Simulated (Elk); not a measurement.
**Turning relativity up and down in Au (fcc type)**

```
Au
1.0
     0.00000    2.02307    2.02307
     2.02307    0.00000    2.02307
     2.02307    2.02307    0.00000
Au
1
Direct
  0.00000 0.00000 0.00000
```

The cell is held at a set volume and isn't relaxed, so it needn't be at zero pressure.

Computed with Elk 11.2.3 (with local patches); functional LDA, scalar-relativistic. Settings: a Γ-centred 18×18×18 k mesh, Fermi–Dirac smearing of 0.082 eV, R·Kmax = 7.5, lmax = 8, sphere radii Au 2.50 bohr, no spin polarisation. Methods: all-electron APW+lo with Dirac cores.

Spin–orbit coupling is left out of the bands (the Dirac cores keep it), which matters for the heavy atoms. Elk's basis wasn't converged run by run.

The speed of light is multiplied by the factor in the first column at a fixed cell: 100 is the non-relativistic limit, and factors under 1 make relativity stronger than in nature. Core levels are depths below the Fermi level (valence top where gapped). The bcc partner has the same volume and radius and a 17×17×17 mesh; energies are extrapolated to zero smearing.

```json
{"c/c0": "0.85", "Au 5s (eV)": "119.1", "Au 4p splitting (eV)": "152.14", "E(fcc) − E(bcc) (meV/atom)": "25.9", "sphere electrons − Z, Au": "-1.542"}
{"c/c0": "0.9", "Au 5s (eV)": "113.5", "Au 4p splitting (eV)": "129.18", "E(fcc) − E(bcc) (meV/atom)": "1.3", "sphere electrons − Z, Au": "-1.539"}
{"c/c0": "1", "Au 5s (eV)": "105.7", "Au 4p splitting (eV)": "97.30", "E(fcc) − E(bcc) (meV/atom)": "-22.0", "sphere electrons − Z, Au": "-1.531"}
{"c/c0": "3", "Au 5s (eV)": "83.9", "Au 4p splitting (eV)": "8.53", "E(fcc) − E(bcc) (meV/atom)": "-44.7", "sphere electrons − Z, Au": "-1.487"}
{"c/c0": "100", "Au 5s (eV)": "81.8", "Au 4p splitting (eV)": "0.01", "E(fcc) − E(bcc) (meV/atom)": "?", "sphere electrons − Z, Au": "-1.481"}
```

**Question.** Fill in "E(fcc) − E(bcc) (meV/atom)" for the row "100".

**Answer.** -45.3.

**Question.** How does the Au 4p splitting scale with c?

**Answer.** From c/c0 = 0.85 to 3 it falls from 152.14 to 8.53 eV, a power of c^-2.29. First-order theory gives c^−2; the excess comes from higher orders in (Z/c)², which pull the p1/2 state in.

Timing: 10 timed runs behind this took 34 to 51 s of wall time each (median 43 s), on one thread of Arm Neoverse V1. Launch command: `OMP_NUM_THREADS=1 elk`. The hosts were shared with other jobs, which can slow a run.
